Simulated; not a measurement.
**Structure search for ErSc2Sb3**

The calculation used DFT PBE, scalar-relativistic, plane waves, PAW, and for the lanthanide a 4f-in-core norm-conserving potential. Settings: cutoff 770 eV, Γ-centred meshes spaced at most about 0.3 Å⁻¹, and about 0.25 Å⁻¹ or finer for metals (2π included), Gaussian smearing. No spin polarisation.

Energies over the elements count from the elements' standard structures at the same level, with no fitted energy shifts.

These are static total energies at zero pressure. Only the structures computed here compete, so a lower one can exist. The k mesh leaves some 4 meV/atom of noise in the energy of each metallic cell. No dispersion correction is applied, so the spacing and binding between layers, chains or molecules are poorly described (P4/mmm), and this can change margins and order among such cells. Spin–orbit coupling, which can matter for Sb, is left out.

Invented guesses were relaxed alike, and ends that match in structure were merged. ΔE counts from the first row. Coordination counts Sb atoms around Er and Sc (those within 1.25 times the shortest such distance or 1.15 times the sum of covalent radii, 1.27 where that leaves under three). The ends were matched against large subsets of the Crystallography Open Database and the Materials Project, so a missing match doesn't prove that a structure is unreported.

```csv
#,reached from,type and space group,atoms,Å³/atom,coordination,ΔE (meV/atom),gap on mesh (eV),in databases
1,random cell,P-3m1 (No. 164),6,26.6,"Er 6, Sc 6",0,0.00,no match
2,random cell,Immm (No. 71),6,26.7,"Er 6, Sc 6",5,0.00,no match
3,random cell,P4/mmm (No. 123),6,33.9,"Er 6, Sc 5",209,0.00,no match
```

The first two are tied within the noise. The first: Space group P-3m1 (No. 164), trigonal, a = 4.226 Å, c = 10.334 Å. Er is surrounded by 6 Sb at 3.05 Å; around Sc lie 6 Sb at 2.95–2.96 Å; Sb on a site of symmetry 3m has 3 Sc at 2.95 Å and 3 Er at 3.05 Å; around Sb on a site of symmetry -3m lie 6 Sc at 2.96 Å. Its energy over the elements is −1.00 eV/atom. A negative formation energy is needed for stability but isn't enough: competing phases decide. An observed structure of this formula, if there is one, may be missing.

```
Er Sc Sb
1.0
     4.22562    0.00000    0.00000
    -2.11281    3.65950    0.00000
     0.00000    0.00000   10.33405
Er Sc Sb
1 2 3
Cartesian
  0.0000 0.0000 0.0000
  0.0000 2.4397 6.8412
  2.1128 1.2198 3.4929
  0.0000 2.4397 1.8328
  2.1128 1.2198 8.5012
  0.0000 0.0000 5.1670
```

The second: Space group Immm (No. 71), orthorhombic, a = 4.222 Å, b = 5.991 Å, c = 12.657 Å. Er is surrounded by 6 Sb at 3.00–3.04 Å; Sc is surrounded by 6 Sb at 2.94–3.00 Å; around Sb on a site of symmetry mm2 lie 4 Sc at 2.94–3.00 Å and 2 Er at 3.04 Å; Sb on a site of symmetry mmm has 4 Sc at 2.97 Å and 2 Er at 3.00 Å. Counting Sb atoms around Er and Sc, the first and the second both have Er 6, Sc 6. Cells relaxed within their symmetry can be saddle points.

```
Er Sc Sb
1.0
    -2.11081    2.99561    6.32837
     2.11081   -2.99561    6.32837
     2.11081    2.99561   -6.32837
Er Sc Sb
1 2 3
Direct
  0.00000 0.50000 0.50000
  0.66461 0.16461 0.50000
  0.33539 0.83539 0.50000
  0.17339 0.17339 0.00000
  0.82661 0.82661 0.00000
  0.50000 0.50000 0.00000
```

Some structure types and database cells were kept out of the candidates from the start, so a known form may be missing.

The lanthanide is trivalent by construction, without f bands, f moments or other valences. The reference runs of the other elements, and any phases without the lanthanide, used 420 eV, which shifts energies against them by under 10 meV/atom. The lanthanide's reference is the lowest of its hcp, dhcp and fcc cells.
